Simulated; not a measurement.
Theory: DFT PBE, scalar-relativistic, plane waves, PAW. All cells share a 420 eV cutoff and Γ-centred k meshes spaced at most about 0.3 Å⁻¹ (about 0.25 or finer for metals, 2π included). No spin polarisation in the final relaxations.

These are static total energies at zero pressure. All come from trial cells, and lower structures may exist.

Task: Order these relaxed structures of NiP by energy, lowest first, with the energy over the lowest of them.
A.

```
Ni P
1.0
     2.76975    0.00000    0.00000
     0.00000    2.76975    0.00000
     0.00000    0.00000    3.10980
Ni P
1 1
Cartesian
  0.0000 0.0000 0.0000
  1.3849 1.3849 1.5549
```

B.

```
Ni P
1.0
     1.42321    0.82169    3.42014
    -1.42321    0.82169    3.42014
     0.00000   -1.64338    3.42014
Ni P
1 1
Direct
  0.00000 0.00000 0.00000
  0.50000 0.50000 0.50000
```

C.

```
Ni P
1.0
     3.46684    0.00000    0.00000
    -1.73342    3.00237    0.00000
     0.00000    0.00000    2.50282
Ni P
1 1
Direct
  0.00000 0.00000 0.00000
  0.33333 0.66667 0.50000
```

D.

```
Ni P
1.0
     5.12094    0.00000    0.00000
    -2.56047    4.43487    0.00000
     0.00000    0.00000    3.47722
Ni P
3 3
Direct
  0.50000 0.00000 0.00000
  0.50000 0.50000 0.00000
  0.00000 0.50000 0.00000
  0.33333 0.66667 0.50000
  0.66667 0.33333 0.50000
  0.00000 0.00000 0.00000
```

Result: C (0 meV/atom), B (62 meV/atom), D (103 meV/atom), A (207 meV/atom). Forms: C P-6m2; B CuPt (L1_1) type, R-3m; D CoSn type, P6/mmm; A tetragonally distorted caesium chloride type, P4/mmm. Counting P atoms around Ni (those within 1.25 times the shortest such distance or 1.15 times the sum of covalent radii; a plus sign parts nearer from farther groups): C has Ni 6; B has Ni 6; D has Ni 4+2; A has Ni 8.

Trial moments died out on the coarse mesh in P-6m2, R-3m, P6/mmm and P4/mmm; another magnetic start might hold. With atoms moved at random, P-6m2 came back. Other cells relaxed within their symmetry can be saddle points. The part of the Crystallography Open Database at hand lists NiP in space groups No. 36, 61; no cell shown has one of them. Some candidate types were left out of the draw beforehand, so a known form may be missing.

Wall times with 2 to 6 atoms in the input, where recorded: PBE single point (4 runs), 4.8 to 17 s each; PBE cell relaxation (4 runs), 89 s to 3 min each. They ran on one thread of Arm Neoverse V1. Launch command: `dft run input.yaml --threads 1 --pin off --max-ram 2560MiB --backend cpu --events-out ev --progress --plain --runs-dir out`. The times give a sense of scale, and aren't a controlled comparison. The hosts were shared with other jobs. The program was a development build.
